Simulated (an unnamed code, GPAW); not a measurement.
# ZnS with PBE in single-zeta orbitals from a Python script

These are simulated results from GPAW 26.7.0, not measurements. The cell was built from a prototype and was relaxed with r2SCAN in plane waves (unnamed code). It may be hypothetical. It is a single sheet, repeated along a and b, with vacuum along c. All runs are without spin polarisation.

In-plane lattice: a = 3.851 Å, b = 3.851 Å, γ = 120.0°; thickness between the outer nuclei 0.00 Å. Zn has 3 S at 2.22 Å; S has 3 Zn at 2.22 Å.

The basis is minimal: single zeta, one radial function for each shell that the log's basis lists. It describes the filled bands fairly and the empty ones poorly.

The script, run.py:

```python
import json
from ase import Atoms
from gpaw import GPAW, PW, FermiDirac

atoms = Atoms(['Zn', 'S'],
              cell=[[3.85069, -0.0, 0.0], [-1.925345, 3.334796, 0.0], [0.0, 0.0, 24.6]],
              scaled_positions=[[0.333333, 0.666667, 0.33332], [0.666667, 0.333333, 0.333347]],
              pbc=True)
calc = GPAW(mode='lcao', basis='sz(dzp)', h=0.2, xc='PBE', kpts={'size': (6, 6, 1), 'gamma': True},
            occupations=FermiDirac(0.02), maxiter=100, legacy_gpaw=True, txt='gpaw.txt')
atoms.calc = calc
res = {'energy': atoms.get_potential_energy(force_consistent=True)}
res['electrons'] = calc.get_number_of_electrons()
res['k'] = calc.get_ibz_k_points().tolist()
res['levels'] = [calc.get_eigenvalues(kpt=i).tolist() for i in range(len(res['k']))]
points = [[0.0, 0.0, 0.0], [0.5, 0.0, 0.0], [0.333333, 0.333333, 0.0]]
bands = calc.fixed_density(kpts=points, symmetry='off', txt='bands.txt')
res['points'] = [bands.get_eigenvalues(kpt=i).tolist() for i in range(len(points))]
json.dump(res, open('results.json', 'w'))
print('free energy (eV):', round(res['energy'], 5))
```

Command: `python run.py`.

The log gpaw.txt, trimmed of paths, versions and times, then the last line on the terminal. An iter line gives the energy in eV and the logarithms of the changes of orbitals (plane waves alone) and density (c: converged):

```
___ ___ ___ _ _ _
 |   |   |_  | | | |

 | | | | | . | | | |

 |__ |  _|___|_____|  26.7.0
 |___|_|

Input parameters:
  basis: sz(dzp)
  h: 0.2
  kpts: {gamma: True,
         size: (6, 6, 1)}
  maxiter: 100
  mode: lcao
  occupations: {fixmagmom: False,
                name: fermi-dirac,
                width: 0.02}
  xc: PBE

System changes: positions, numbers, cell, pbc, initial_charges, initial_magmoms

Initialize ...

species:
  Zn:
    name:    Zinc
    Z:       30.0
    valence: 12
    core:    18
    charge:  0.0  # [|e|]
    compensation charges:
      type: gauss
      rc: 0.37  # [Å]
      lmax: 2
    cutoffs:
      filter: 2.14  # [Å]
      core: 2.28  # [Å]
    projectors
    | kind |    occ | energy [eV] | rcut [Å] |

    |------|--------|-------------|----------|

    |   4s |  2.000 |      -5.977 |    1.286 |

    |   4p |  0.000 |      -1.117 |    1.270 |

    |   3d | 10.000 |     -10.142 |    1.180 |

    |    s |        |      21.234 |    1.286 |

    |    p |        |      26.095 |    1.270 |

    |    d |        |      17.070 |    1.180 |

    LCAO basis set for Zn:
      Name: sz(dzp)
      Number of radial functions: 3
      Number of spherical harmonics: 9
        l=0, rc=8.1562 Bohr: 4s-sz confined orbital
        l=1, rc=12.4062 Bohr: 4p-sz confined orbital
        l=2, rc=4.3594 Bohr: 3d-sz confined orbital
      Number of RI-basis functions 0

  S:
    name:    Sulfur
    Z:       16.0
    valence: 6
    core:    10
    charge:  0.0  # [|e|]
    compensation charges:
      type: gauss
      rc: 0.24  # [Å]
      lmax: 2
    cutoffs:
      filter: 1.77  # [Å]
      core: 1.66  # [Å]
    projectors
    | kind |    occ | energy [eV] | rcut [Å] |

    |------|--------|-------------|----------|

    |   3s |  2.000 |     -17.254 |    0.974 |

    |   3p |  4.000 |      -7.008 |    0.979 |

    |    s |        |       9.957 |    0.974 |

    |    p |        |      20.203 |    0.979 |

    |    d |        |       0.000 |    0.900 |

    LCAO basis set for S:
      Name: sz(dzp)
      Number of radial functions: 2
      Number of spherical harmonics: 4
        l=0, rc=5.5156 Bohr: 3s-sz confined orbital
        l=1, rc=6.9375 Bohr: 3p-sz confined orbital
      Number of RI-basis functions 0

Reference energy: -59718.946550  # eV

Spin-paired calculation

Convergence criteria:
 Maximum [total energy] change in last 3 cyles: 0.0005 eV / valence electron
 Maximum integral of absolute [dens]ity change: 0.0001 electrons / valence electron
 Maximum integral of absolute [eigenst]ate change: 4e-08 eV^2 / valence electron
 Maximum number of scf [iter]ations: 100
 (Square brackets indicate name in SCF output, whereas a 'c' in
 the SCF output indicates the quantity has converged.)

Symmetries present (total): 1

  ( 1  0  0)
  ( 0  1  0)
  ( 0  0  1)

36 k-points: 6 x 6 x 1 Monkhorst-Pack grid + [1/12,1/12,0.000000]
20 k-points in the irreducible part of the Brillouin zone
       k-points in crystal coordinates                weights
   0:     0.00000000    0.00000000    0.00000000          1/36
   1:     0.00000000    0.16666667    0.00000000          2/36
   2:     0.00000000    0.33333333    0.00000000          2/36
   3:     0.00000000    0.50000000    0.00000000          1/36
   4:     0.16666667   -0.33333333    0.00000000          2/36
   5:     0.16666667   -0.16666667    0.00000000          2/36
   6:     0.16666667    0.00000000    0.00000000          2/36
   7:     0.16666667    0.16666667    0.00000000          2/36
   8:     0.16666667    0.33333333    0.00000000          2/36
   9:     0.16666667    0.50000000    0.00000000          2/36
          ...
  19:     0.50000000    0.50000000    0.00000000          1/36

Wave functions: LCAO
  Diagonalizer: Serial LAPACK
  Atomic Correction: dense with blas
  Data-type: complex

Occupation numbers: Fermi-Dirac:
  width: 0.0200  # eV

Eigensolver
   LCAO using direct dense diagonalizer

Densities:
  Coarse grid: 16*16*124 grid
  Fine grid: 32*32*248 grid
  Total Charge: 0.000000

Density mixing:
  Method: separate
  Backend: msr1
  Linear mixing parameter: 0.05
  old densities: 10
  Width of damping distribution: 1.1
  Damping of long wavelength oscillations: 20

Hamiltonian:
  XC and Coulomb potentials evaluated on a 32*32*248 grid
  Using the PBE Exchange-Correlation functional
  Interpolation: tri-quintic (5. degree polynomial)
  Poisson solver: FastPoissonSolver using
    Stencil: 8*3+1=25 point O(h^6) finite-difference Laplacian
    FFT axes: [np.int64(0), np.int64(1), np.int64(2)]
    FST axes: []

XC parameters: PBE with 2 nearest neighbor stencil

Total number of cores used: 1

Number of atoms: 2
Number of atomic orbitals: 13
Number of bands in calculation: 13
Number of valence electrons: 18
Bands to converge: occupied
Positions:
   0 Zn    -0.000002    2.223198    8.199672    ( 0.0000,  0.0000,  0.0000)
   1 S      1.925347    1.111598    8.200336    ( 0.0000,  0.0000,  0.0000)

Unit cell:
           periodic     x           y           z      points  spacing
  1. axis:    yes    3.850690   -0.000000    0.000000    16     0.2084
  2. axis:    yes   -1.925345    3.334796    0.000000    16     0.2084
  3. axis:    yes    0.000000    0.000000   24.600000   124     0.1984

  Lengths:   3.850690   3.850691  24.600000
  Angles:   90.000000  90.000000 119.999995

Effective grid spacing dv^(1/3) = 0.2151

iter:   1    -4.914167        c
iter:   2    -4.878781        c -1.19
iter:   3    -4.665695        c -1.21
iter:   4    -4.661135        c -2.03
iter:   5    -4.660843c       c -2.71
iter:   6    -4.660795c       c -3.43
iter:   7    -4.660795c       c -4.30c

Converged after 7 iterations.

Energy contributions relative to reference atoms: (reference = -59718.946550)

Kinetic:        +25.874719
Potential:      -21.551463
External:        +0.000000
XC:              -9.156979
Entropy (-ST):   -0.000000
Local:           +0.172928
SIC:             +0.000000
--------------------------
Free energy:     -4.660795
Extrapolated:    -4.660795

Showing only first 2 kpts
 Kpt  Band  Eigenvalues  Occupancy
  0     7     -5.25269    2.00000
  0     8     -5.25204    2.00000
  0     9     -2.39437    0.00000
  0    10      1.43227    0.00000

  1     7     -6.40071    2.00000
  1     8     -5.72436    2.00000
  1     9     -1.15716    0.00000
  1    10      1.28047    0.00000

Fermi level: -2.84964

Gap: 2.689 eV
Transition (v -> c):
  (s=0, k=14, n=8, [0.33, 0.33, 0.00]) -> (s=0, k=0, n=9, [0.00, 0.00, 0.00])
Direct/indirect transitions are different
Direct gap: 2.858 eV
Transition at: (s=0, k=0, n=8, [0.00, 0.00, 0.00])

free energy (eV): -4.6608
```

The gap in the log is over the mesh alone; results.json adds the listed points. PBE in single-zeta orbitals gives a gap of 2.69 eV. On the same cell, plane-wave PBE (unnamed code, 12×12×1 k points and the special points) gives a gap of 2.65 eV and r2SCAN a gap of 3.21 eV; on shared hosts these took about 11 and 31 core-seconds on the 2-atom cell. Semilocal gaps usually lie below measured ones.
